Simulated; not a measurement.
## MoC: relaxation

The input file (plane waves):

```yaml
crystal:
  lattice:
    - [0.0, 2.22627, 2.22627]
    - [2.22627, 0.0, 2.22627]
    - [2.22627, 2.22627, 0.0]
  atoms:
    - { symbol: Mo, position: [0.0, 0.0, 0.0] }
    - { symbol: C, position: [0.5, 0.5, 0.5] }
  symmetry: { tolerance: 0.0003 }
kpoints:
  mp_grid: { grid: [9, 9, 9], shift: [0, 0, 0] }
magnetization:
  noncollinear: true
  spin_orbit: true
scf:
  occupations: { method: fermi_dirac }
  lower_state_search: "off"
hamiltonian:
  pseudopotentials: { kind: paw_fr }
  xc: r2scan
basis:
  ecutwfc: 500
  fft_grid_basis: typed
relax:
  max_steps: 80
  cell: { p_target: 0.0 }
  f_tol: 0.03
output:
  forces: true
  stress: true
  eigenvalues: true
  bader: true
  populations: true
  elf: true
  write_potential: true
  volumetric_format: npy
  dos:
    e_range: [-12, 8]
    de: 0.05
    projected: { site_lists: { C: [C], Mo: [Mo] } }
    method: { smearing: { sigma: 0.1, scheme: gaussian } }
  write_density: true
checkpoint:
  read: saved_state
```

The command:

```bash
dft run input.yaml --threads 2 --pin off --max-ram 3584MiB --backend cpu --events-out ev --progress --plain --runs-dir out
```

Origin of the cell: a known structure type with other elements, at an estimated volume, so it need not be a known compound.

The smearing width isn't typed, so it takes its default of 0.1 eV.

The saved state is a converged single point of the same cell.

Steps («new basis» is an SCF on plane waves selected anew at the same cell):

```tsv
step	ΔF (meV/atom)	max force component (eV/Å)	P (GPa)	volume (Å³)	SCF iterations	step was
1	0.0	0.000	-18.64	22.07	6	accepted
2	-33.0	0.000	9.68	20.20	7	accepted
3	-40.8	0.000	-0.96	20.80	7	accepted
4	-40.9	0.000	-0.01	20.75	4	accepted
5	-40.6	0.000	0.00	20.75	6	new basis
```

Before:

Space group Fm-3m (No. 225); the run's cell has a = 3.148 Å, b = 3.148 Å, c = 3.148 Å, α = 60.00°, β = 60.00°, γ = 60.00°. Shortest distances: C–Mo 2.23 Å, Mo–Mo 3.15 Å, C–C 3.15 Å.

After:

Space group Fm-3m (No. 225); the run's cell has a = 3.084 Å, b = 3.084 Å, c = 3.084 Å, α = 60.00°, β = 60.00°, γ = 60.00°. Shortest distances: C–Mo 2.18 Å, Mo–Mo 3.08 Å, C–C 3.08 Å.

```yaml
crystal:
  lattice:
    - [0.00000, 2.18090, 2.18090]
    - [2.18090, 0.00000, 2.18090]
    - [2.18090, 2.18090, 0.00000]
  atoms:
    - { symbol: Mo, position: [0.00000, 0.00000, 0.00000] }
    - { symbol: C, position: [0.50000, 0.50000, 0.50000] }
```

```
Free energy lowered by                                                                 : 40.6 meV/atom
Volume change                                                                          : -5.99 %
Final pressure                                                                         : 0.00 GPa
Relaxation steps listed                                                                : 5
Formation energy (elements under the same functional, gases as molecules, uncorrected) : 0.170 eV/atom
Gap on the mesh                                                                        : none (metal)
```

Caveats: no moments, though an odd count or open d shells may carry them; the relaxation held the start's symmetry, so the end may be a saddle point.

Time: 61 s on 2 threads of Arm Neoverse N1, with other jobs on the host, peak memory 0.48 GiB, from a saved density.
